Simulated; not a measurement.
# AuCl: the crystal squeezed far

An exercise on one series of results from a longer session: the logs are not shown, and one member is left open.

Method: DFT PBEsol, with the methods named in each step.

2 further runs of the same task are left out: 2 that didn't finish. Runs told in other sessions of the task aren't counted.

### The system as given

The structure is cubic, space group F-43m (No. 216). The conventional cell has a = 5.349 Å, b = 5.349 Å, c = 5.349 Å, α = 90.00°, β = 90.00°, γ = 90.00°. Au (site symmetry -43m) has 4 Cl at 2.32 Å in its first shell of neighbours. Cl (site symmetry -43m) has 4 Au at 2.32 Å in its first shell of neighbours.

Coordinates:

```
Au Cl
1.0
     0.00000    2.67462    2.67462
     2.67462    0.00000    2.67462
     2.67462    2.67462    0.00000
Au Cl
1 1
Direct
  0.00000 0.00000 0.00000
  0.25000 0.25000 0.25000
```

Whether this phase is the stable one at these pressures isn't tested.

Atoms are numbered in the order of the input: Au1, Cl2.

Set-up of the first run:

input.yaml reads:

```yaml
crystal:
  lattice:
    - [0.0, 2.6746165597, 2.6746165597]
    - [2.6746165597, 0.0, 2.6746165597]
    - [2.6746165597, 2.6746165597, 0.0]
  atoms:
    - { symbol: Au, position: [0.0, 0.0, 0.0] }
    - { symbol: Cl, position: [0.25, 0.25, 0.25] }
kpoints:
  mp_grid: { grid: [12, 12, 12] }
scf:
  occupations: { method: fermi_dirac, width: 0.05 }
hamiltonian:
  xc: pbesol
  pseudopotentials: { kind: paw }
output:
  forces: true
  stress: true
  write_density: true
  write_potential: true
  elf: true
  volumetric_format: npy
relax:
  f_tol: 0.005
  max_steps: 40
  cell: {}
```

Started as:

```
$ dft run input.yaml --threads 1 --pin off --max-ram 2048MiB --backend cpu --events-out ev --progress --plain --runs-dir out
```

Steps of the session up to this table: Cell relaxed at zero pressure, PAW; Volume scaled by 1, PAW; Volume scaled by 0.92, PAW; Volume scaled by 0.84, PAW; Volume scaled by 0.76, PAW; Volume scaled by 0.76, PAW (level accurate); Volume scaled by 0.68, PAW; Volume scaled by 0.6, PAW; Volume scaled by 0.52, PAW; Volume scaled by 0.45, PAW; Volume scaled by 0.45, PAW (source dft).

One of the session's tables, all rows but one given; the rest of the session is left out.

```
              method  volume over the first  volume (Å³/atom)  pressure (GPa)
                 PAW                      1            25.167            0.02
                 PAW                   0.92            23.153            5.09
                 PAW                   0.84            21.140           13.50
                 PAW                   0.76            19.127           27.62
                 PAW                   0.68                 ?               ?
                 PAW                    0.6            15.100           94.63
                 PAW                   0.52            13.087          173.67
                 PAW                   0.45            11.325          302.01
PAW (level accurate)                   0.76            19.127           27.73
 PAW (source dft)                   0.45            11.325          303.41
```

**Question.** Estimate the row for PAW, 0.68.

The run gave: volume (Å³/atom): 17.113; pressure (GPa): 51.82. In the column «volume (Å³/atom)» it lies between PAW, 0.6 (15.100) and PAW, 0.76 (19.127).

Time and hardware: 11 timed runs behind this (inputs of 2 atoms) needed 6.3 to 44 s of wall time each (median 8.1 s), on one thread of Arm Neoverse V1. The hosts were shared, so the times are rough. The program was a development build.
